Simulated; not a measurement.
Mn, simple cubic: geometry optimisation

Method: DFT, PBE, plane waves (420 eV) with PAW, scalar-relativistic.

k-point mesh 13×13×13, Fermi-Dirac smearing 0.1 eV, no spin polarisation. Cell and atoms relax.

Starting structure:

```xyz
1
Lattice="2.3325 0.0000 0.0000 0.0000 2.3325 0.0000 0.0000 0.0000 2.3325" Properties=species:S:1:pos:R:3 pbc="T T T"
Mn    0.0000    0.0000    0.0000
```

Task: What cell does the relaxation end in?

Result: Pm-3m with a = 2.285 Å; 11.92 Å³ per atom against 12.69 at the start (-6.0 %).

Task: How much energy does the relaxation gain?

Result: 28.8 meV per atom.

Path of the relaxation (the plane waves are chosen anew near the end, which can shift the energy a little):

```json
{"step": "0", "E − E(final) (meV/atom)": "28.81", "V (Å³/atom)": "12.689", "P (GPa)": "-11.41", "max force (eV/Å)": "0.000"}
{"step": "1", "E − E(final) (meV/atom)": "4.12", "V (Å³/atom)": "12.208", "P (GPa)": "-4.69", "max force (eV/Å)": "0.000"}
{"step": "2", "E − E(final) (meV/atom)": "-0.15", "V (Å³/atom)": "11.892", "P (GPa)": "0.56", "max force (eV/Å)": "0.000"}
{"step": "3", "E − E(final) (meV/atom)": "-0.20", "V (Å³/atom)": "11.925", "P (GPa)": "-0.02", "max force (eV/Å)": "0.000"}
{"step": "4", "E − E(final) (meV/atom)": "0.00", "V (Å³/atom)": "11.925", "P (GPa)": "-0.01", "max force (eV/Å)": "0.000"}
```

Spin polarisation is off here; a magnetic state may lie lower.

Time and hardware: the PBE relaxation behind this needed 7.5 s (wall time) on one thread (processor not recorded). The program was a development build.
